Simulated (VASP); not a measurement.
## MgTe: single point with PBE+D3(BJ)

The system is MgTe, a slab with vacuum.

```
CELL_PARAMETERS angstrom
4.66243 0.00000 0.00000
-2.33121 4.03778 0.00000
0.00000 0.00000 28.00000
ATOMIC_POSITIONS crystal
Mg 0.33333 0.66667 0.50003
Te 0.66667 0.33333 0.49997
```

The cell was built by a generator and needn't be a form met in nature.

```json
{
  "Program": "VASP 6.6.1",
  "Task": "single point",
  "Functional": "PBE",
  "Dispersion": "D3(BJ)",
  "Potentials or basis": "VASP PAW PBE potentials, release 64 (Mg, Te)",
  "Cutoff": "520 eV",
  "k mesh": "9 × 9 × 1",
  "Occupations": "gaussian, width 0.02 eV",
  "Spin": "no spin polarisation",
  "Dipole correction": "yes",
  "Further INCAR settings": "ALGO = Normal; EDIFF = 1e-06; NBANDS = 11"
}
```

| Property | Result |
| --- | --- |
| Band gap on the k mesh | 2.38 eV, indirect (least direct gap 2.86 eV) |
| Dispersion energy per atom | -0.129 eV |

Levels at points of the mesh, in eV from the valence-band top:
```csv
k point,band 2,band 3,band 4,band 5,band 6,band 7
"(0.00, 0.00, 0.00)",-0.82,-0.48,-0.48,2.38,4.83,5.12
```

It took 100 s on 1 thread of Intel(R) Xeon(R) Platinum 8375C CPU @ 2.90GHz (Ice Lake) (shared host), peak memory 0.58 GiB.

Caveat: spin-orbit coupling is left out, which moves the levels of the heavy elements. As with any semilocal functional, this PBE gap is likely too small.
